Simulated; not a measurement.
An input:

```yaml
crystal:
  lattice:
    - [14.0, 0.0, 0.0]
    - [0.0, 14.4, 0.0]
    - [0.0, 0.0, 14.8]
  atoms:
    - { symbol: Hf, position: [0.5, 0.5, 0.5], spin: 2.0 }
  symmetry: { detect: false, time_reversal: true }
hamiltonian:
  xc: blyp
  pseudopotentials:
    kind: paw
    paw:
      Hf: "pseudopotentials/Hf.paw"
basis:
  ecutwfc: 420
  fft_grid_basis: typed
kpoints:
  mp_grid: { grid: [1, 1, 1], shift: [0, 0, 0] }
magnetization:
  spin_polarized: true
scf:
  occupations: { method: fermi_dirac, width: 0.01 }
```

Terminal output

```
Engine: dft, aarch64-unknown-linux-gnu
Pseudopotentials: kind: paw
Pseudopotential: Hf, paw, valence charge 26, recommended cutoff 420 eV (normal) 
Functional definition: BLYP
  parameter beta = 0.0042
  parameter a = 0.04918
  parameter b = 0.132
  parameter c = 0.2533
  parameter d = 0.349
  exchange = b88_x(beta = beta)
  correlation = lyp_c(a = a, b = b, c = c, d = d)
Crystal: 1 atoms, lattice volume = 2983.680 Å³
Basis set: ecut = 420 eV, 58327 PW (Γ), exchange–correlation on 192×200×200 points (8 copies of the dense FFT grid, shifted against one another)
Bands: 18, of which v1, the nominal top of the filled ones, is band 13 counted from 1 (12 counted from 0)
Symmetry: 1 space group operations
k-points: 1
Non-local potential: Hf, projectors of the file, l = 0: 3, l = 1: 2, l = 2: 2, l = 3: 3
PAW form: soft (Blöchl's): semilocal exchange-correlation on the pseudo side does not see the compensation charge
PAW frozen core: Hf, regenerated for the run's functional, and the local potential with it (the file was generated under x = pbe(κ = 0.804, μ = 0.2195149727645171), c = pbe(β = 0.06672455060314922))
PAW one-centre angular grid: Hf, 590 points (default); XC on 64 Gauss nodes
Initial density: superposition of atomic densities (neutral atoms: chi_scale 0, normalization atom)
Starting moments: Σ|m| = 2 μB on 1 of 1 site
Initial wavefunctions: pseudopotential atomic-orbital guess
Functional: x = b88, c = lyp
iter 1 solved again at ethr=1.08e-3 eV; its pass at ethr=3.10e-3 eV (dr2=2.80e-1 eV) is discarded
SCF iter   1: F=—  HF=-15739.552314 eV  |F-HF|=—  |Δ(HF+E_count)|=         —  Δρ=4.94e-3 (↑4.94e-3 ↓9.70e-5)  dr2=2.81e-1  dr2_m=1.67e-1  M=2.000 μB ∫|m|=2.002 μB  β_m=0.30  ethr=1.08e-3  ⟨swp⟩=1.0  Hψ=225  notcnv=0
Mixer restart at iter 1: flushing history
spin=Collinear: Resta preconditioning applied to the charge; magnetization (m = ρ↑ − ρ↓) channel mixes plain (no charge-response kernel on spin).
SCF iter   2: F=—  HF=-15739.667788 eV  |F-HF|=—  |Δ(HF+E_count)|=   1.15e-1  Δρ=3.63e-3 (↑3.63e-3 ↓9.87e-5)  dr2=1.53e-1  dr2_m=9.15e-2  M=2.000 μB ∫|m|=2.004 μB  β_m=0.65  ethr=1.08e-3  ⟨swp⟩=2.0  Hψ=39  notcnv=0
SCF iter   3: F=—  HF=-15739.814923 eV  |F-HF|=—  |Δ(HF+E_count)|=   1.47e-1  Δρ=2.33e-4 (↑2.33e-4 ↓9.46e-5)  dr2=1.71e-3  dr2_m=2.07e-4  M=2.000 μB ∫|m|=2.010 μB  β_m=0.54  ethr=5.88e-4  ⟨swp⟩=3.0  Hψ=90  notcnv=0
SCF iter   4: F=—  HF=-15739.813577 eV  |F-HF|=—  |Δ(HF+E_count)|=   1.35e-3  Δρ=9.13e-5 (↑9.13e-5 ↓4.50e-5)  dr2=1.70e-4  dr2_m=1.92e-5  M=2.000 μB ∫|m|=2.010 μB  β_m=0.71  ethr=6.59e-6  ⟨swp⟩=4.5  Hψ=89  notcnv=0  defer=1
SCF iter   5: F=—  HF=-15739.813459 eV  |F-HF|=—  |Δ(HF+E_count)|=   1.18e-4  Δρ=2.20e-5 (↑2.20e-5 ↓1.31e-5)  dr2=1.60e-5  dr2_m=4.02e-6  M=2.000 μB ∫|m|=2.010 μB  β_m=0.78  ethr=6.54e-7  ⟨swp⟩=2.0  Hψ=63  notcnv=0
SCF iter   6: F=—  HF=-15739.813476 eV  |F-HF|=—  |Δ(HF+E_count)|=   1.67e-5  Δρ=6.81e-6 (↑6.81e-6 ↓2.41e-6)  dr2=2.25e-6  dr2_m=2.40e-7  M=2.000 μB ∫|m|=2.010 μB  β_m=0.74  ethr=6.14e-8  ⟨swp⟩=2.0  Hψ=61  notcnv=0
SCF iter   7: F=—  HF=-15739.813477 eV  |F-HF|=—  |Δ(HF+E_count)|=   1.24e-6  Δρ=1.25e-6 (↑1.25e-6 ↓4.02e-7)  dr2=5.28e-8  dr2_m=1.31e-8  M=2.000 μB ∫|m|=2.010 μB  β_m=0.86  ethr=8.64e-9  ⟨swp⟩=3.0  Hψ=50  notcnv=0
iter 8 did not close the SCF: its close was put off for the exchange–correlation potential of the local minority spin (scf_convergence_deferred on its scf_iter line)
SCF iter   8: F=-15739.813477 eV  HF=-15739.813477 eV  |F-HF|=1.02e-9  |Δ(HF+E_count)|=   9.06e-8  Δρ=4.11e-7 (↑4.11e-7 ↓1.64e-7)  dr2=8.10e-9  dr2_m=1.32e-9  M=2.000 μB ∫|m|=2.010 μB  β_m=0.82  ethr=2.03e-10  ⟨swp⟩=1.0  Hψ=102  notcnv=0
SCF iter   9: F=-15739.813477 eV  HF=-15739.813477 eV  |F-HF|=1.93e-10  |Δ(HF+E_count)|=   2.63e-9  Δρ=2.64e-7 (↑2.64e-7 ↓1.01e-7)  dr2=2.53e-9  dr2_m=6.28e-10  M=2.000 μB ∫|m|=2.010 μB  ethr=3.11e-11  ⟨swp⟩=1.0  Hψ=104  notcnv=0
SCF 1 converged in 9 iterations: F = -15739.813477 eV  dr2 = 2.53e-9
iteration 9: the least curvature of the free energy that was read at this close is 0.002 (0.102 in the run's own bands): near zero (its residual is 0.004), and the free energy falls along no way that was tried (none was if the reading's last walks met no value under 0.05)
SCF converged after 9 iterations
Magnetization: 2.0000 μB (14.0000 up, 12.0000 down)
Absolute magnetization: 2.0202 μB (∫|ρ↑−ρ↓|, with the PAW one-centre terms)
Spin contamination: 0.0033 ħ² per cell (⟨S²⟩ above its minimum at these occupations)
Per-site moments (μB) at R_I (Å): [(1.9999315499353247, 5.775)]
Free energy (F): -15739.813477 eV
Harris-Foulkes:  -15739.813477 eV  (|F-HF|=1.93e-10)
Internal energy: -15739.813477 eV  (E = F + TS)
E sigma→0 (E₀):  -15739.813477 eV
Fermi energy:    -2.647270 eV
--- Per-component energies (eV) ---
  E_band       = -584.843734
  E_kinetic    = 422.357359
  E_local      = -12487.109492  (includes V_loc(G=0)·N_el)
  E_nonlocal   = -1246.373549
  E_hartree    = 5779.365944
  E_xc         = -294.763211
  E_vxc        = -256.872325  (∫ρ·V_xc dr)
  E_paw        = -6954.894881  (= ΣΔE_a)
  E_vpaw       = 1424.422225  (= ΣTr[D̂ρ^β])
  E_aug_tail   = -0.000001  (compensation charges beyond the density's cutoff)
  E_ewald      = -958.477278
  E_core_change = 0.081632  (= ΣΔE_core)
  E_smearing   = -0.000000  (= −TS)
  E_closure    = 0.000000  (closes the sum)
  Σ components = -15739.813477   (vs F -15739.813477, Δ=0.00e0)
--- Band table (eV) ---
  k-point 0 ↑: bands = ["-66.5925", "-35.2832", "-35.2832", "-35.2832", "-16.3274", "-16.3213", "-16.3212", "-16.3212", "-16.3087", "-16.3087", "-16.3087", "-4.9294", "-2.9495", "-2.9495", "-2.3410", "-2.3410", "-2.3410", "-1.1349"]
  k-point 0 ↓: bands = ["-66.0701", "-34.5688", "-34.5687", "-34.5686", "-16.3205", "-16.2003", "-16.2003", "-16.2003", "-16.1030", "-16.1029", "-16.1029", "-4.3494", "-1.9578", "-1.9578", "-1.9577", "-1.5324", "-1.5322", "-0.8743"]
```

Command:

```sh
dft run input.yaml --threads 4 --pin off --max-ram 8192MiB --backend cpu --events-out ev --progress --plain --runs-dir out
```

On 4 threads of Arm Neoverse V2 (shared host) this took about 47 s of wall time and 180 s of CPU time, with 1.8 GiB at the peak.
